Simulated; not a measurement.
# FeBiO₃ at a changed volume — quadrupolar parameters

The cell is a diffraction structure from the COD, relaxed with PBE at fixed cell and then changed (volume scaled by 1.04, ions relaxed).

```
Fe Bi O
1.0
     5.65029    0.00000    0.00000
    -2.82504    4.89347    0.00000
    -0.00005   -3.26155    4.67824
Fe Bi O
2 2 6
Cartesian
  1.5835 1.4284 3.6943
  -1.2415 3.0592 1.3551
  4.4088 -0.2030 2.1394
  1.5834 -1.8338 4.4788
  3.2682 1.9285 2.8359
  0.3085 2.6375 2.8358
  0.0336 4.2684 0.4965
  1.1740 -0.2803 2.8357
  -0.8321 1.3504 0.4965
  2.7240 3.5593 0.4966
```

Sites (sets of like atoms) are named by element and the number of their first atom in this list.

Level of theory: DFT, PBE, plane waves and PAW, scalar-relativistic, collinear spin, 420 eV cutoff, Γ-centred 7×8×7 k-points, Fermi–Dirac smearing 0.02 eV. Start moments as typed (μB): 5 on each Fe, none on the rest. The program fits them to the shells of the files, so those used differ somewhat.

Conventions: |V_zz| ≥ |V_yy| ≥ |V_xx|, η = (V_xx − V_yy)/V_zz, C_Q = eQV_zz/h. Directions are in the Cartesian axes of the cell vectors above, for the atom listed; none is given where the gradient is under 0.02 or η is above 0.95.

(1) What field gradients does the calculation give at each kind of site?

Answers

(1) 

| site | first atom | first shell | V_zz (10²¹ V/m²) | η | direction of V_zz (x, y, z) |
| --- | --- | --- | --- | --- | --- |
| Fe | 1 | 6 O at 1.96–2.19 Å | 3.16 | 0.00 | 0.00 0.00 1.00 |
| Bi | 3 | 6 O at 2.30–2.52 Å | -22.5 | 0.00 | 0.00 0.00 1.00 |
| O | 5 | 2 Fe at 1.96–2.18 Å, 2 Bi at 2.30–2.52 Å; also 1 Bi at 3.31 Å | -3.35 | 0.38 | -0.60 0.73 -0.33 |

The moments were started parallel, and the run ended with some of them reversed. Spin–orbit coupling is left out, which by the program's warning shifts gradients at and beside heavy atoms such as Bi by some per cent, and by up to a factor of two. With these PAW files V_zz is typically within 2 to 3 % of all-electron values, but misses above 10 % occur on Fe. The magnetic order is the one that the run reached from its start moments, not necessarily the measured one.

Cost: the run behind this (10 atoms in its input) took 2.9 min (wall time) on 4 threads of AMD EPYC 9R45 (Zen 5), with a peak memory of 3.3 GiB. Command: `dft run input.yaml --threads 4 --pin off --max-ram 8192MiB --backend cpu --events-out ev --progress --plain --runs-dir out`. The host was shared, so the time is rough. The program was a development build.
